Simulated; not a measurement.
Here is an unrelaxed guess for VOsC6N6.

Space group Fm-3m (No. 225). a = 10.144 Å, b = 10.144 Å, c = 10.144 Å, α = 90.00°, β = 90.00°, γ = 90.00°
```csv
atom,site,symmetry,x,y,z
V,4a,m-3m,0.0000,0.0000,0.0000
Os,4b,m-3m,0.5000,0.0000,0.0000
C,24e,4m.m,0.1890,0.0000,0.0000
N,24e,4m.m,0.3043,0.0000,0.0000
```

These are results of DFT PBE, scalar-relativistic, plane waves, PAW, not measurements. Plane waves to 420 eV, a k mesh through Γ of 4×4×4 on the computed 14-atom cell and Gaussian smearing (0.10 eV); collinear spin from starting moments 2.0 1.0 0.0 0.0 0.0 0.0 0.0 0.0 0.0 0.0 0.0 0.0 0.0 0.0 μB.

Energies over the elements count from the elements' standard structures at the same level (N₂ as a molecule), with no fitted energy shifts.

Task: Estimate its pressure, forces and energy as it stands.

Result: The pressure is 6.4 GPa (it wants to expand), the largest force is 1.61 eV/Å, and the energy is +0.38 eV/atom against the elements. The shortest distance is 1.17 Å.

Task: How much does it gain on relaxing, and where does it end?

Result: Relaxing gains under 0.1 eV/atom (the start's value is from the coarse mesh, so the gain is rough) in 9 ionic steps and ends at +0.32 eV/atom on the finer mesh. The symmetry stays Fm-3m (No. 225). The volume per atom grows by 9.0 %, from 18.6 to 20.3 Å³. The shortest distance stays 1.17 Å (C–N). Conventional cell: a = 10.439 Å. V is surrounded by 6 C at 2.06 Å; Os has 6 N at 1.98 Å; C is surrounded by 1 N at 1.17 Å and 1 V at 2.06 Å; N is surrounded by 1 C at 1.17 Å and 1 Os at 1.98 Å.

The last run used collinear spin, a 6×6×6 mesh for its 14-atom cell and Gaussian smearing of 0.10 eV. These runs have no spin–orbit coupling, which can matter for Os. The reference form of C is held partly by dispersion forces, which this level lacks. Another magnetic order may lie lower. The relaxation can't lower the symmetry of the start. Symmetry constrained the relaxation, so the result can be a saddle point.

Wall time of the runs with 14 atoms in the input, where recorded: PBE single point, 69 s; PBE cell relaxation (2 runs), 4.3 to 6.2 min each. They ran on one thread of Intel Xeon at 2.5 GHz (Skylake/Cascade Lake). Launch command: `dft run input.yaml --threads 1 --pin off --max-ram 2560MiB --backend cpu --events-out ev --progress --plain --runs-dir out`. Each time covers all that its run computed. The hosts were shared with other jobs. The program was a development build.
